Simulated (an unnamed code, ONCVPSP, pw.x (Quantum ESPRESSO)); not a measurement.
# From atom to crystal: ONCV potential for C (Z = 6)

C, optimised norm-conserving Vanderbilt (ONCV), made with ONCVPSP 4.0.1.1 (patched build) (PBE, scalar-relativistic). Core [He], reference 2s2 2p1 (charge +1). Waves: 2s: rc 1.05 bohr, ncon 4, nbas 9, qcut 7.5 1/bohr, 2 projectors, debl 0.25 Ha; 2p: rc 2.65 bohr, ncon 3, nbas 7, qcut 4.5 1/bohr, 1 projector; d scattering state at 0.25 Ha: rc 2.85 bohr, ncon 4, nbas 8, qcut 3.3 1/bohr, 2 projectors, debl 3.6 Ha. Local part: polynomial inside 0.65 bohr (lpopt 5, dvloc0 2 Ha). Core correction: Teter function, fcfact 2.5, rcfact 1.15.

In the s channel the program set the typed energies aside and used -0.947, 0.250 Ha.

Atomic tests: cutoffs needed: 21 Ha and 27 Ha (the cutoffs (Ha) at which the residual kinetic energy of the hardest occupied pseudo-wave falls to 1 and 0.1 mHa per electron); ghost test: no bound ghost flagged; GHOST(+) flagged for p at 5.9 eV, d at 352.5 eV; largest excitation error: +1244 meV (all-electron minus pseudo) for 2s1 2p0, out of 4 test configurations.

Crystal test: diamond C in pw.x 7.5, no spin, 13³ k-points, Fermi–Dirac smearing 0.01 Ry, cutoffs 65/260 Ry. The reference is all-electron LAPW (unnamed code) with the same functional, mesh and smearing; V0 and B0 come from Birch–Murnaghan fits to the pressures at five volumes. Errors are pseudo minus all-electron; Δ is the rms difference of the E(V) curves that follow from these fits, minima aligned, over ±6 % about the mean V0. Mesh and smearing are coarse, so the numbers serve the comparison and aren't converged zero-temperature values; the lattice is a test structure that the element need not adopt.

All-electron: a0 = 3.572 Å (V0 = 5.69 Å³/atom), B0 = 433.5 GPa.

How far does the potential miss the all-electron equation of state?

converged, but broken (pressure over 100 GPa off). The pressure does not cross zero within the volumes sampled, so no fit is given. The largest radius (2.85 bohr) exceeds half the bond length (1.46 bohr), so the spheres overlap, which is one possible source of error among others. The generator flags a localised state at positive energy (p at 6 eV). The pseudo pressure rises with volume over the whole range, a mechanical instability. A pressure error of this size marks a broken potential; the numbers have no physical meaning.

| V (Å³/atom) | P all-electron (GPa) | P pseudo (GPa) |
| --- | --- | --- |
| 5.386 | 26.82 | -395.99 |
| 5.527 | 13.67 | -376.78 |
| 5.669 | 1.97 | -357.98 |
| 5.811 | -8.43 | -339.68 |
| 5.952 | -17.68 | -322.08 |

At the middle volume, how do free energy and pressure move when the wave cutoff is lowered (ecutrho kept at four times it)?

```tsv
cutoff (Ry)	shift of F (meV/atom)	shift of P (GPa)
29	+707.9	+57.42
39	+361.0	+39.23
52	+126.0	+14.42
```

The run at the middle volume (84 k-points, 9 iterations) took about 20 s on one core of a shared host (Neoverse-N1, 64 threads, 124 GiB, load 52).
